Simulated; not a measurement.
How far is this InGaAs₂ from the hull?

These are results of DFT PBE, scalar-relativistic, plane waves, PAW, not measurements. Settings: cutoff 420 eV, Γ-centred meshes spaced at most about 0.3 Å⁻¹, and about 0.25 Å⁻¹ or finer for metals (2π included), Gaussian smearing. No spin polarisation.

The zero of energy is the elements' standard structures at the same level; no fitted shifts are applied.

Temperature and zero-point effects are left out. The reference form of As is held partly by dispersion forces, which this level lacks.

The competitors are the elements and 9 reference phases of this chemical system (from databases or known types, among them Ga3As, GaAs, In2GaAs3, In3As, In3Ga, InAs, InGa, InGa3), relaxed at the same level; other known phases may be missing.

The candidate was reached from: random cell.

```
CELL_PARAMETERS angstrom
3.76934 0.00000 0.00000
-1.88467 3.26435 0.00000
0.00000 0.00000 8.66807
ATOMIC_POSITIONS crystal
In 0.00000 0.00000 0.14486
Ga 0.66667 0.33333 0.89367
As 0.00000 0.00000 0.75807
As 0.00000 0.00000 0.48103
```

The lowest competing mixture at this composition:

```json
{"phase": "GaAs", "space group": "F-43m (No. 216)", "source": "COD", "share of atoms": "0.5000", "ΔE_f (eV/atom)": "-0.352"}
{"phase": "InAs", "space group": "F-43m (No. 216)", "source": "COD", "share of atoms": "0.5000", "ΔE_f (eV/atom)": "-0.244"}
```

Task: What are the hull's energy here, the candidate's formation energy and its margin?

Result: The hull lies at -0.298 eV/atom, the weighted sum of the last column. The candidate has 0.256 eV/atom, which is 0.55 eV/atom above it. The candidate matches no cell in the subsets of the Crystallography Open Database and the Materials Project at hand. A phase this far over the hull is unlikely to be made. It holds As–As pairs (shortest 2.40 Å).
